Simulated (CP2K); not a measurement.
Crystal: TaN.

```
Ta N
1.0
     3.52301    0.00000    0.00000
     1.76150    3.05102    0.00000
     1.76150    1.01701    2.87653
Ta N
1 1
Cartesian
  0.0000 0.0000 0.0000
  1.7615 1.0170 0.7191
```

The cell comes from a database or a generator and needn't be the stable form of this composition.

Base run:

* Program: CP2K 2026.2
* Functional: PBEsol
* Potentials or basis: POTENTIAL_UZH Ta GTH-PBE-q13, N GTH-PBE-q5; TZVP-MOLOPT-PBE-GTH basis
* Density cutoff: 9184 eV
* k mesh: 9 × 9 × 9
* Occupations: fermi-dirac, width 0.05 eV
* Spin: no spin polarisation

Its results: band gap on the k mesh none (metal or under the smearing width); pressure -31.6 GPa.

Question: After a change of settings the same cell gave: band gap on the k mesh none (metal or under the smearing width); pressure -33.7 GPa. Which change was it?
A. functional from PBEsol to LDA
B. functional from PBEsol to OLYP
C. functional from PBEsol to TASK
D. functional from PBEsol to BLYP

Answer: A.

LDA binds more tightly than PBEsol, so the same cell stands under less pressure.

Caveats: the pressure on the cell as given is tens of GPa; the potentials were made for another functional, which shifts forces and pressure; spin-orbit coupling is left out, which moves the levels of the heavy elements; the basis of atomic orbitals isn't converged, which shifts pressures, moduli and gaps.

Runs at the PBE level aren't shown here.

Run times: 6 timed runs behind this (inputs of 2 atoms) took 69 s to 3.4 min of wall time each (median 84 s), on one thread of Arm Neoverse V1. For example: LDA band structure, 69 s; PBEsol band structure, 73 s; OLYP single point, 88 s; BLYP single point, 92 s; TASK band structure, 3.4 min. This isn't a like-for-like benchmark. The hosts were shared with other jobs, which can slow a run.
